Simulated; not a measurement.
The cell is GaB3As4, ordered on the zincblende lattice (P-4m2) with 8 atoms a cell; cell and atoms were relaxed with r2SCAN. The symmetry is P-4m2 (No. 115, tetragonal); conventional cell a = 3.514 Å, c = 10.178 Å, 15.71 Å³ an atom. B has 4 As at 2.11–2.12 Å; As has 4 B at 2.11–2.12 Å; B has 4 As at 2.11 Å; As has 2 B at 2.11 Å and 2 Ga at 2.36 Å; Ga has 4 As at 2.36 Å.

```
CELL_PARAMETERS angstrom
3.51427 0.00000 0.00000
0.00000 3.51427 0.00000
0.00000 0.00000 10.17826
ATOMIC_POSITIONS crystal
B 0.00000 0.00000 0.76896
As 0.00000 0.50000 0.88465
B 0.50000 0.50000 0.00000
As 0.50000 0.00000 0.11535
B 0.00000 0.00000 0.23104
As 0.00000 0.50000 0.34501
Ga 0.50000 0.50000 0.50000
As 0.50000 0.00000 0.65499
```

4 runs of the program on this cell differ in the functional (and in the settings that go with it). Levels are in eV from each run's valence top; v1 is the last filled band, c1 the first empty one.

Run A, mean stress -0.5 GPa (compression positive):
```
point     v2     v1    c1    c2
    Γ   0.00   0.00  1.92  1.96
    X  -2.30  -0.61  2.66  2.85
    M  -4.51  -4.23  1.89  2.15
    Z  -0.52  -0.52  1.87  1.88
    R  -2.85  -0.61  3.57  3.68
    A  -4.85  -4.85  3.07  3.30
```

Run B, mean stress -0.3 GPa (compression positive):
```
point     v2     v1    c1    c2
    Γ   0.00   0.00  1.23  1.26
    X  -2.29  -0.59  1.98  2.17
    M  -4.48  -4.20  1.21  1.48
    Z  -0.51  -0.51  1.18  1.19
    R  -2.82  -0.59  2.87  2.98
    A  -4.80  -4.80  2.38  2.61
```

Run C, mean stress +2.3 GPa (compression positive):
```
point     v2     v1    c1    c2
    Γ   0.00   0.00  0.55  0.60
    X  -2.15  -0.51  1.20  1.34
    M  -4.14  -3.86  0.55  0.83
    Z  -0.49  -0.49  0.50  0.52
    R  -2.64  -0.52  2.02  2.11
    A  -4.46  -4.46  1.62  1.91
```

Run D, mean stress 0.0 GPa (compression positive):
```
point     v2     v1    c1    c2
    Γ   0.00   0.00  0.78  0.79
    X  -2.24  -0.57  1.46  1.64
    M  -4.33  -4.06  0.78  1.10
    Z  -0.52  -0.52  0.72  0.73
    R  -2.74  -0.58  2.33  2.42
    A  -4.64  -4.64  1.90  2.20
```

Q: Match the runs to PBE, r2SCAN, HSE06, PBE0.

A: A is PBE0, B is HSE06, C is PBE, D is r2SCAN. In order of the gap: PBE 0.50, r2SCAN 0.72, HSE06 1.17, PBE0 1.86 eV.

Values at 0 K without nuclear motion; spin polarisation is off, and the phase may be a hypothetical one.

The runs are scalar-relativistic, without spin-orbit coupling.

The program warns that its thresholds are loose for a hybrid's stress.

The meshes of the hybrids are coarse, so their gaps aren't converged to the digits shown.

Wall time of the runs with 8 atoms in the input: PBE band structure, 11 s; r2SCAN single point, 15 s; r2SCAN relaxation, 23 s; PBE relaxation, 26 s; PBE0 single point, 64 s; HSE06 single point, 67 s. They ran on 4 threads of Arm Neoverse V2. Launch command: `dft run input.yaml --threads 4 --pin off --max-ram 6451MiB --backend cpu --events-out ev --progress --plain --runs-dir out`. The times give a sense of scale, and aren't a controlled comparison. The hosts were shared with other jobs. The program was a development build.
